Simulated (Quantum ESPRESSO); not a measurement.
A calculation with Quantum ESPRESSO 7.5 of AlCu (native input, structure typed inline):

pw.in

```
&CONTROL
  calculation = 'scf'
  prefix = 'pwscf'
  outdir = './tmp'
  pseudo_dir = './pseudo'
  tprnfor = .true.
  tstress = .true.
  disk_io = 'nowf'
/
&SYSTEM
  ibrav = 0
  nat = 2
  ntyp = 2
  ecutwfc = 55
  ecutrho = 440
  nbnd = 13
  occupations = 'smearing'
  smearing = 'fd'
  degauss = 0.00367493
/
&ELECTRONS
  conv_thr = 4d-10
  electron_maxstep = 120
  mixing_beta = 0.5
/
ATOMIC_SPECIES
Al    26.9815 Al.pbe-n-kjpaw_psl.1.0.0.UPF
Cu    63.5460 Cu.paw.z_11.ld1.psl.v1.0.0-low.upf
CELL_PARAMETERS angstrom
   0.0000000000    2.2567672800    2.2567672800
   2.2567672800    0.0000000000    2.2567672800
   2.2567672800    2.2567672800    0.0000000000
ATOMIC_POSITIONS crystal
Al     0.7500000000    0.7500000000    0.7500000000
Cu     0.0000000000    0.0000000000    0.0000000000
K_POINTS automatic
10 10 10 0 0 0
```

Potentials or basis: SSSP 1.3 efficiency PBE.

Launch:

```console
$ OMP_NUM_THREADS=1 pw.x -in pw.in > pw.out
```

The cell was built by a generator and needn't be a form met in nature.

Question: Write the same calculation in another form: ASE script, structure typed inline.

Answer: As run:

Contents of run.py:

```python
import numpy as np
from ase.calculators.espresso import Espresso, EspressoProfile
from ase import Atoms

atoms = Atoms(['Al', 'Cu'],
              cell=[[0.0, 2.25676728, 2.25676728], [2.25676728, 0.0, 2.25676728], [2.25676728, 2.25676728, 0.0]],
              scaled_positions=[[0.75, 0.75, 0.75], [0.0, 0.0, 0.0]],
              pbc=True)

input_data = {
    'control': {'calculation': 'scf', 'prefix': 'pwscf', 'outdir': './tmp', 'tprnfor': True, 'tstress': True, 'disk_io': 'nowf'},
    'system': {'ecutwfc': 55.0, 'ecutrho': 440.0, 'nbnd': 13, 'occupations': 'smearing', 'smearing': 'fd', 'degauss': 0.00367493},
    'electrons': {'conv_thr': 4e-10, 'electron_maxstep': 120, 'mixing_beta': 0.5},
}
pseudopotentials = {'Cu': 'Cu.paw.z_11.ld1.psl.v1.0.0-low.upf', 'Al': 'Al.pbe-n-kjpaw_psl.1.0.0.UPF'}
profile = EspressoProfile(command='pw.x', pseudo_dir='pseudo')
dft = Espresso(profile=profile, input_data=input_data, pseudopotentials=pseudopotentials, kpts=(10, 10, 10), koffset=(0, 0, 0))
atoms.calc = dft

print(f'energy {atoms.get_potential_energy():.8f} eV')
print('forces (eV/A)')
print(np.round(atoms.get_forces(), 6))
print('stress (eV/A^3, Voigt)')
print(np.round(atoms.get_stress(), 8))
print(f'Fermi level {dft.get_fermi_level():.4f} eV')
```

Potentials or basis: SSSP 1.3 efficiency PBE.

Command:

```console
$ OMP_NUM_THREADS=1 python run.py
```

Both were run:

|  | native input, structure typed inline | ASE script, structure typed inline |
| --- | --- | --- |
| Pressure | 115.7 GPa | 115.7 GPa |
| Band gap on the k mesh | none (metal or under the smearing width) | none (metal or under the smearing width) |

Keys that steer only the numerical path or the files written may differ.

Caveat: the pressure on the cell as given is tens of GPa.

Timing: of two timed runs behind this (PBE single point; inputs of 2 atoms), the shorter needed 19 s of wall time and the longer 20 s, on one thread of Arm Neoverse V2. The hosts were shared, so the times are rough.
